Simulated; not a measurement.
## GdNi₃ in the AuCu3-type structure

Computed with an electronic-structure code (plane waves, PAW, 420 eV cutoff): PBE, scalar-relativistic, collinear spin, Γ-centred 8×8×8 mesh, 0.05 eV Gaussian smearing. The datasets are the program's generated set soft_2.

```cif
data_structure
_symmetry_space_group_name_H-M 'P 1'
_symmetry_Int_Tables_number 1
_cell_length_a 3.8775
_cell_length_b 3.8775
_cell_length_c 3.8775
_cell_angle_alpha 90.000
_cell_angle_beta 90.000
_cell_angle_gamma 90.000
_cell_volume 58.30
loop_
_atom_site_label
_atom_site_type_symbol
_atom_site_fract_x
_atom_site_fract_y
_atom_site_fract_z
_atom_site_occupancy
Gd1 Gd 0.00000 0.00000 0.00000 1
Ni1 Ni 0.00000 0.50000 0.50000 1
Ni2 Ni 0.50000 0.50000 0.00000 1
Ni3 Ni 0.50000 0.00000 0.50000 1
```

This is a trial structure; measured cells of the compound in the Crystallography Open Database are in space group R-3m.

Magnetic state: ferromagnetic, site spin moments Gd 6.87; Ni 0.13 μB.

The geometry was relaxed with PBE and stays fixed; the gap of the first row includes a band path, the others are on their meshes. A negative pressure means that the level wants a smaller cell.

| level | k-mesh | gap (eV) | P (GPa) | largest spin moment (μB) | f electrons (Löwdin) | rough cost (core-min) |
| --- | --- | --- | --- | --- | --- | --- |
| PBE | 8×8×8 | metal | 0.0 | 6.87 | 7.16 | – |

(1) One more run on this cell gave a gap of zero (metallic), a pressure of -11.9 GPa, a largest spin moment of 6.86 μB. Which level was it?
A. r²SCAN (8×8×8, 500 eV)
B. LDA (8×8×8)
C. PBEsol (8×8×8)

(2) One more run on this cell gave a gap of zero (metallic), a pressure of -7.0 GPa, a largest spin moment of 6.87 μB. Which level was it?
A. PBEsol (8×8×8)
B. r²SCAN (8×8×8, 500 eV)
C. LDA (8×8×8)

Answers:

(1) B.

(2) A.

The levels offered and not asked for:
```tsv
level	k-mesh	gap (eV)	P (GPa)	largest spin moment (μB)	f electrons (Löwdin)	rough cost (core-min)
r²SCAN	8×8×8, 500 eV	metal	-3.8	6.97	7.10	1.2
```

**Reading the ladder.**

To first order a pressure P at this geometry moves the equilibrium volume by ΔV/V ≈ P/B0, with B0 = 117 GPa from PBE's equation of state: r²SCAN −3.84/117.0 = −3.3 %, about 14.1 Å³/atom; PBEsol −6.96/117.0 = −6.0 %, about 13.7 Å³/atom; LDA −11.93/117.0 = −10.2 %, about 13.1 Å³/atom (from 14.57). These are estimates, not relaxations, and those over 6 % overshoot where the cell shrinks, since it stiffens.

The pressures rise from LDA over PBEsol to PBE. The gradient terms favour an uneven density and so weaken the binding; PBEsol's are smaller than PBE's, and LDA has none.

No row holds spin–orbit coupling, which matters for elements this heavy.

Without a U the 4f levels of Gd lie too near the Fermi level, so their share of the states there, and what hangs on it, is overstated. The run wasn't fully tested for a lower electronic state.

Levels after the first row that show no cost went on from its state.

Pressures are a third of the stress tensor's trace; costs are rough, on shared cores (Arm Neoverse V2).
